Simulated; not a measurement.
Computed with DFT PBE, scalar-relativistic, plane waves, PAW. All cells share a 420 eV cutoff and Γ-centred k meshes spaced at most about 0.3 Å⁻¹ (about 0.25 or finer for metals, 2π included). Spin is collinear.

Temperature and zero-point effects are left out.

Two forms of MgCuC₄N₄ were relaxed alike.

1. (parallel moments up to 0.5 μB)

```xyz
10
Lattice="5.9637 0.0000 0.0000 0.0000 5.9637 0.0000 0.0000 0.0000 5.9637" Properties=species:S:1:pos:R:3 pbc="T T T"
Mg    2.9819    2.9819    2.9819
Cu    0.0000    0.0000    0.0000
C     1.1256    1.1256    1.1256
C     1.1256    4.8381    4.8381
C     4.8381    1.1256    4.8381
C     4.8381    4.8381    1.1256
N     1.7994    1.7994    1.7994
N     1.7994    4.1643    4.1643
N     4.1643    1.7994    4.1643
N     4.1643    4.1643    1.7994
```

2. (parallel moments up to 0.6 μB)

```xyz
10
Lattice="6.1033 0.0000 0.0000 0.0000 6.1033 0.0000 0.0000 0.0000 6.1033" Properties=species:S:1:pos:R:3 pbc="T T T"
Mg    0.0000    0.0000    0.0000
Cu    3.0517    3.0517    3.0517
C     1.2601    1.2601    1.2601
C     1.2601    4.8433    4.8433
C     4.8433    1.2601    4.8433
C     4.8433    4.8433    1.2601
N     1.9336    1.9336    1.9336
N     1.9336    4.1697    4.1697
N     4.1697    1.9336    4.1697
N     4.1697    4.1697    1.9336
```

Problem. Which placement of the atoms is lower in energy, and by how much?

Solution. Cell 1 is lower, by 155 meV/atom. The two share one framework of sites and differ in which element sits where. Cell 1 has space group P-43m (No. 215), 21.2 Å³/atom and no gap on its mesh; cell 2 has space group P-43m (No. 215), 22.7 Å³/atom and no gap. The shortest distance is 1.17 Å (C–N) in cell 1 and 1.17 Å (C–N) in cell 2. The denser one is the lower, and pressure would at first widen the difference. Even the lower one lies +0.23 eV/atom against the reference forms of the elements (uncorrected), so neither is stable at this level. In cell 1, Mg is surrounded by 4 N at 2.05 Å; around Cu lie 4 C at 1.95 Å; C is surrounded by 1 N at 1.17 Å and 1 Cu at 1.95 Å; around N lie 1 C at 1.17 Å and 1 Mg at 2.05 Å. In cell 2, Mg has 4 C at 2.18 Å; around Cu lie 4 N at 1.94 Å; C has 1 N at 1.17 Å and 1 Mg at 2.18 Å; N is surrounded by 1 C at 1.17 Å and 1 Cu at 1.94 Å. Both come from invented guesses.

In such compounds of Cu a zero gap at this level may well be an artefact, since no Hubbard U is applied. The magnetic state reached may not be the lowest. Cells relaxed within their symmetry can be saddle points.
